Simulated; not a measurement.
## CrSi₆Mo₂ (C222) at 2 levels of theory

One geometry, relaxed with PBE; plane waves with PAW potentials, scalar-relativistic. No spin polarisation. Gaps are the least over mesh and band path; pressure is positive in compression.

Space group C222 (No. 21). a = 4.539 Å, b = 7.932 Å, c = 6.524 Å, α = 90.00°, β = 90.00°, γ = 90.00°
| atom | site | symmetry | x | y | z |
| --- | --- | --- | --- | --- | --- |
| Cr | 2b | 222 | 0.5000 | 0.0000 | 0.0000 |
| Si | 4g | .2. | 0.5000 | 0.3378 | 0.0000 |
| Si | 8l | 1 | 0.7502 | 0.4192 | 0.6722 |
| Mo | 4k | ..2 | 0.7500 | 0.2500 | 0.3317 |

| level | cutoff (eV) | k mesh | gap (eV) | pressure (GPa) |
| --- | --- | --- | --- | --- |
| PBE | 420 | 10×10×6 | 0.08 | 0.0 |

**Question.** What comes out on the same cell with r2SCAN?

**Answer.**
```json
{"level": "r2SCAN", "cutoff (eV)": "500", "k mesh": "10×10×6", "gap (eV)": "0.22", "pressure (GPa)": "-4.2"}
```

The cell was found from a structure generator's guess, not taken from experiment.

Wall-clock times with 9 atoms in the input, where recorded: PBE cell relaxation, 74 s; PBE single point, 1.7 min; r2SCAN single point, 3 min. They ran on 4 threads of Arm Neoverse V1. The times give a sense of scale, and aren't a controlled comparison. The hosts were shared with other jobs. The program was a development build.
